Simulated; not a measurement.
A relaxed cell of SiS2 is given with its symmetry left out. The cell was found from a structure generator's guess, not taken from experiment.

Computed with DFT PBE+D3(BJ), scalar-relativistic, plane waves, PAW. Cutoff 420 eV, Γ-centred mesh, Gaussian smearing, no spin polarisation.

```
Si S
1.0
     3.26841    0.00000    0.00000
    -1.63420    2.83053    0.00000
     0.00000    0.00000   11.53594
Si S
2 4
Direct
  0.66667 0.33333 0.11593
  0.33333 0.66667 0.61593
  0.00000 0.00000 0.00124
  0.33333 0.66667 0.23054
  0.00000 0.00000 0.50124
  0.66667 0.33333 0.73054
```

The zero of energy is the elements' standard structures at the same level; no fitted shifts are applied.

**Question.** What space group does it have?

**Answer.** P6_3mc (No. 186). Conventional cell: a = 3.268 Å, c = 11.536 Å. Si is surrounded by 6 S at 2.30 Å; S on its first site is surrounded by 3 Si at 2.30 Å; S on its second site has 3 Si at 2.30 Å.

**Question.** How far does it lie from the elements in energy?

**Answer.** −0.644 eV/atom. Whether it is stable depends on the other phases of the system, which aren't compared here.

**Question.** Is it a metal?

**Answer.** No, the gap on the 12×12×4 mesh is 1.20 eV.

The last run used a 12×12×4 mesh (in the run's order of axes) for its 6-atom cell and Gaussian smearing of 0.02 eV. Kohn–Sham gaps at this level usually fall short of measured ones. A structure relaxed within its symmetry needn't be a true minimum.

Wall time of the runs with 6 atoms in the input, where recorded: PBE+D3(BJ) single point, 5.6 s; PBE+D3(BJ) cell relaxation (2 runs), 27 s to 1.8 min each. They ran on one thread of Intel Xeon at 2.5 GHz (Skylake/Cascade Lake). Launch command: `dft run input.yaml --threads 1 --pin off --max-ram 2560MiB --backend cpu --events-out ev --progress --plain --runs-dir out`. This isn't a like-for-like benchmark. The hosts were shared with other jobs. The program was a development build.
